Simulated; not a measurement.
Theory: DFT PBE, scalar-relativistic, plane waves, PAW. Settings: cutoff 420 eV, Γ-centred meshes spaced at most about 0.3 Å⁻¹, and about 0.25 Å⁻¹ or finer for metals (2π included), Gaussian smearing. No spin polarisation.

These are static total energies at zero pressure.

Two forms of B2As were relaxed alike.

1.

```
B As
1.0
     3.49297   -1.52504    0.00000
     3.49297    1.52504    0.00000
    -0.03693    0.00000    3.39041
B As
2 1
Direct
  0.20549 0.20549 0.47946
  0.79451 0.79451 0.52054
  0.00000 0.00000 0.00000
```

2.

```
B As
1.0
     7.03160    0.00000    0.00000
    -3.51580    6.08955    0.00000
     0.00000    0.00000    3.04765
B As
6 3
Direct
  0.38326 0.00000 0.00000
  0.61674 0.61674 0.00000
  0.00000 0.38326 0.00000
  0.29472 0.00000 0.50000
  0.70528 0.70528 0.50000
  0.00000 0.29472 0.50000
  0.33333 0.66667 0.00000
  0.66667 0.33333 0.00000
  0.00000 0.00000 0.50000
```

**Question.** Which would you expect to be lower, and how large is the difference?

**Answer.** Cell 1 is lower, by 58 meV/atom. Cell 1 has space group C2/m (No. 12), 12.0 Å³/atom and no gap on its mesh; cell 2 has space group P-62m (No. 189), 14.5 Å³/atom and no gap. Counting As atoms around B (those within 1.25 times the shortest such distance or 1.15 times the sum of covalent radii; a slash parts the counts of unlike sites), cell 1 has B 2 and cell 2 has B 1/2. Cell 1 and cell 2 both hold B–B chains. The denser one is the lower, and pressure would at first widen the difference. Even the lower one lies +0.50 eV/atom against the reference forms of the elements (uncorrected), so neither is stable at this level. In cell 1, B has 2 B at 1.65 Å, 1 As at 2.16 Å and 1 As at 2.29 Å; As is surrounded by 2 B at 2.16 Å and 2 B at 2.29 Å. In cell 2, around B on its first site lie 2 B at 1.65 Å and 2 As at 2.19 Å; around B on its second site lie 2 B at 1.65 Å and 1 As at 2.07 Å; As on a site of symmetry -6 is surrounded by 3 B at 2.19 Å; 1 more site not described. Both come from invented guesses.

In C2/m, P-62m an odd number of electrons in the primitive cell allows no gap without spin; a larger cell or a magnetic state could open one. Cells relaxed within their symmetry can be saddle points.
